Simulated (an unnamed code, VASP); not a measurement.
## CuO2: VASP beside the unnamed code

```
Cu O
1.0
     0.00000    2.42407    2.42407
     2.42407    0.00000    2.42407
     2.42407    2.42407    0.00000
Cu O
1 2
Direct
  0.00000 0.00000 0.00000
  0.25000 0.25000 0.25000
  0.75000 0.75000 0.75000
```

Alike in both runs: task single point; functional PBE; k mesh 14 × 14 × 14; occupations gaussian, width 0.1 eV; no spin polarisation.

|  | VASP | unnamed code |
| --- | --- | --- |
| version | VASP 6.6.1 | unnamed code |
| potentials or method | VASP PAW PBE potentials, release 64 (Cu, O) | scalar-relativistic, plane waves, PAW |
| plane-wave cutoff (eV) | 520 | 420 |
| valence electrons in the cell | 23 | 31 |

```tsv
	VASP	unnamed code	unnamed code less VASP
gap on the k mesh at the Fermi level (eV)	none	none	-
pressure (GPa)	-1.1	-1.6	-0.52
```

A gap of «none» marks a metal or a gap that the smearing closes. With one functional, cell and mesh, what is left measures potentials, basis and numerics. The two sets of potentials don't hold the same shells in valence.

Caveats: an odd number of electrons without spin polarisation forces a metal; a magnetic or distorted state may lie lower; the run has no spin polarisation; semilocal functionals often make such compounds metallic where correlation or magnetic order opens a gap, which also shifts bond lengths.

Time and hardware:

|  | VASP | unnamed code |
| --- | --- | --- |
| wall time | not given | 7.7 s |
| run on | 1 core | 1 thread |
| processor | AMD EPYC 9R45 (Zen 5) | Intel Xeon at 2.5 GHz (Skylake/Cascade Lake) |
| launch command | `mpirun -np 1 vasp_std > vasp.out` | `dft run input.yaml --threads 1 --pin off --max-ram 2560MiB --backend cpu --events-out ev --progress --plain --runs-dir out` |

Each time is that of a single run on a host shared with other jobs, which can slow it. A time includes anything else that the run computed. The unnamed code was a development build.
